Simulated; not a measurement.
## Calculated with an electronic-structure code: SrO, relaxation

Launch command:

```bash
dft run input.yaml --threads 2 --pin off --max-ram 2560MiB --backend cpu --events-out ev --progress --plain --runs-dir out
```

The input file (plane waves):

```yaml
crystal:
  lattice:
    - [-0.00976164, 2.58274442, 2.5679536]
    - [2.58794825, -0.02469536, 2.58288732]
    - [2.60253763, 2.61226653, -0.03928474]
  atoms:
    - { symbol: Sr, position: [0.89684, 0.060171, 0.037707] }
    - { symbol: O, position: [0.522152, 0.418978, 0.460072] }
kpoints:
  mp_grid: { grid: [6, 6, 6], shift: [0.5, 0.0, 0.5] }
magnetization:
  noncollinear: true
  spin_orbit: true
scf:
  occupations: { method: fermi_dirac }
  lower_state_search: "off"
hamiltonian:
  pseudopotentials: { kind: paw_fr }
  xc: pbesol
basis:
  ecutwfc: 420
  fft_grid_basis: typed
relax:
  max_steps: 40
  cell: { p_target: 0.0 }
  f_tol: 0.03
output:
  forces: true
  stress: true
  eigenvalues: true
  bader: true
  populations: true
  elf: true
  write_potential: true
  volumetric_format: npy
  dos:
    e_range: [-12, 8]
    de: 0.05
    projected: { site_lists: { O: [O], Sr: [Sr] } }
    method: { smearing: { sigma: 0.1, scheme: gaussian } }
checkpoint:
  read: saved_state
```

Origin of the cell: a known structure type with other elements, at an estimated volume, so it need not be a known compound.

The smearing width isn't typed, so it takes its default of 0.1 eV.

The saved state is a converged single point of the same cell.

Steps («new basis» is an SCF on plane waves selected anew at the same cell):

```tsv
step	ΔF (meV/atom)	max force component (eV/Å)	P (GPa)	volume (Å³)	SCF iterations	step was
1	0.0	3.618	7.50	35.22	6	accepted
2	-244.8	1.327	7.12	32.44	6	accepted
3	-303.3	0.538	0.27	34.05	6	accepted
4	-333.7	0.009	0.06	33.63	6	accepted
5	-333.9	0.000	-0.01	33.65	5	accepted
6	-332.5	0.000	-0.15	33.65	6	new basis
7	-332.6	0.000	0.01	33.60	4	accepted
8	-332.5	0.000	0.01	33.60	5	new basis
```

Step 1, with forces in eV/Å:

```xyz
2
Lattice="-0.010 2.583 2.568 2.588 -0.025 2.583 2.603 2.612 -0.039" Properties=species:S:1:pos:R:3:forces:R:3 pbc="T T T" step=1
Sr    0.245    2.413    2.457   -3.618   -0.016    0.017
O     2.277    2.540    2.405    3.618    0.016   -0.017
```

Step 2, with forces in eV/Å:

```xyz
2
Lattice="0.016 2.550 2.543 2.546 0.040 2.519 2.565 2.544 0.022" Properties=species:S:1:pos:R:3:forces:R:3 pbc="T T T" step=2
Sr    0.147    2.429    2.418   -1.327    0.048   -0.017
O     2.373    2.475    2.408    1.327   -0.048    0.017
```

Step 3, with forces in eV/Å:

```xyz
2
Lattice="-0.019 2.532 2.534 2.608 -0.048 2.563 2.581 2.533 -0.020" Properties=species:S:1:pos:R:3:forces:R:3 pbc="T T T" step=3
Sr    0.072    2.435    2.400   -0.538   -0.028    0.016
O     2.436    2.396    2.413    0.538    0.028   -0.016
```

Step 6, with forces in eV/Å:

```xyz
2
Lattice="0.000 2.562 2.561 2.563 -0.001 2.562 2.563 2.563 -0.001" Properties=species:S:1:pos:R:3:forces:R:3 pbc="T T T" step=6
Sr   -0.030    2.455    2.431    0.000    0.000    0.000
O     2.533    2.455    2.430    0.000    0.000    0.000
```

Step 8, with forces in eV/Å:

```xyz
2
Lattice="0.000 2.561 2.561 2.561 0.000 2.561 2.561 2.561 0.000" Properties=species:S:1:pos:R:3:forces:R:3 pbc="T T T" step=8
Sr   -0.030    2.454    2.431    0.000    0.000    0.000
O     2.532    2.454    2.431    0.000    0.000    0.000
```

- Free energy lowered by: 332.5 meV/atom
- Volume change: -4.60 %
- Final pressure: 0.01 GPa
- Relaxation steps listed: 8
- Formation energy (elements under the same functional, gases as molecules, uncorrected): -2.810 eV/atom
- Gap on the mesh: 3.34 eV

Time: 2.7 min on 2 threads of Arm Neoverse N1, with other jobs on the host, peak memory 0.49 GiB, from a saved density.
